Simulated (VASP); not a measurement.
# BN: band gap with a hybrid functional, by functional

BN, F-43m (no. 216), 2 atoms in the cell.

| Functional | Gap, path and mesh (eV) | Direct gap, path and mesh (eV) | Gap on the mesh (eV) | Direct gap at Γ (eV) | Time (s) |
|---|---|---|---|---|---|
| PBE0-1/3 | 7.23 | 12.11 | 7.23 | 12.11 | 299 |
| RSHXPBE | 11.68 | 16.79 | 11.68 | 16.79 | 358 |
| sX-LDA | 5.50 | 10.54 | 5.50 | 10.54 | 285 |
| screened LDA hybrid | 5.84 | 10.47 | 5.84 | 10.47 | 272 |

## Input of the first row

INCAR.step1:
```
SYSTEM = BN
PREC     = Accurate       ! precision mode
ENCUT    = 450            ! plane-wave cutoff, eV
EDIFF    = 1E-5           ! SCF threshold, eV
ISMEAR   = 0              ! smearing method
SIGMA    = 0.02           ! smearing width, eV
LREAL    = .FALSE.        ! projectors in reciprocal space
LASPH    = .TRUE.         ! aspherical terms in the spheres
GGA_COMPAT= .FALSE.      
ALGO     = Normal         ! electronic algorithm
NELM     = 150            ! most SCF steps
ISIF     = 2              ! what is computed and relaxed
LWAVE    = .TRUE.         ! write WAVECAR
LCHARG   = .FALSE.        ! write CHGCAR
GGA      = PE             ! functional
NBANDS   = 11             ! bands
KPAR     = 4             
```

INCAR.step2, as INCAR.step1 but for:
```
- EDIFF = 1E-5
- LWAVE = .TRUE.
+ EDIFF = 1E-6
+ LWAVE = .FALSE.
+ ISTART = 1
+ LHFCALC = .TRUE.
+ AEXX = 0.3333
+ PRECFOCK = Fast
+ HFRCUT = -1
```

KPOINTS:
```
k-points
0
Gamma
  8 8 8
```

KPOINTS_OPT:
```
path GXWKGLUWLK,UX
6
line-mode
reciprocal
 0.0000000000  0.0000000000  0.0000000000  G
 0.5000000000  0.0000000000  0.5000000000  X

 0.5000000000  0.0000000000  0.5000000000  X
 0.5000000000  0.2500000000  0.7500000000  W

 0.5000000000  0.2500000000  0.7500000000  W
 0.3750000000  0.3750000000  0.7500000000  K

 0.3750000000  0.3750000000  0.7500000000  K
 0.0000000000  0.0000000000  0.0000000000  G

 0.0000000000  0.0000000000  0.0000000000  G
 0.5000000000  0.5000000000  0.5000000000  L

 0.5000000000  0.5000000000  0.5000000000  L
 0.6250000000  0.2500000000  0.6250000000  U

 0.6250000000  0.2500000000  0.6250000000  U
 0.5000000000  0.2500000000  0.7500000000  W

 0.5000000000  0.2500000000  0.7500000000  W
 0.5000000000  0.5000000000  0.5000000000  L

 0.5000000000  0.5000000000  0.5000000000  L
 0.3750000000  0.3750000000  0.7500000000  K

 0.6250000000  0.2500000000  0.6250000000  U
 0.5000000000  0.0000000000  0.5000000000  X
```

POSCAR:
```
BN
1.0
    0.0000000000      1.8130010000      1.8130010000
    1.8130010000      0.0000000000      1.8130010000
    1.8130010000      1.8130010000      0.0000000000
N B
1 1
Direct
    0.2500000000      0.2500000000      0.2500000000
    0.0000000000      0.0000000000      0.0000000000
```

Commands (each step's output is kept before the next begins):
```
cat potpaw_PBE.64/N/POTCAR potpaw_PBE.64/B/POTCAR > POTCAR
cp INCAR.step1 INCAR
mpirun -np 4 vasp_std > vasp.out
cp INCAR.step2 INCAR
mpirun -np 4 vasp_std > vasp.out
```

Changes of the last row against the first:
```
(step 2)
- GGA = PE
- AEXX = 0.3333
- HFRCUT = -1
+ GGA = CA
+ AEXX = 0.25
+ HFSCREEN = 0.2
```

VASP 6.6.1 took 299 s on 4 cores (Intel Xeon Platinum 8259CL @ 2.50GHz (Skylake/Cascade Lake)), a shared host.
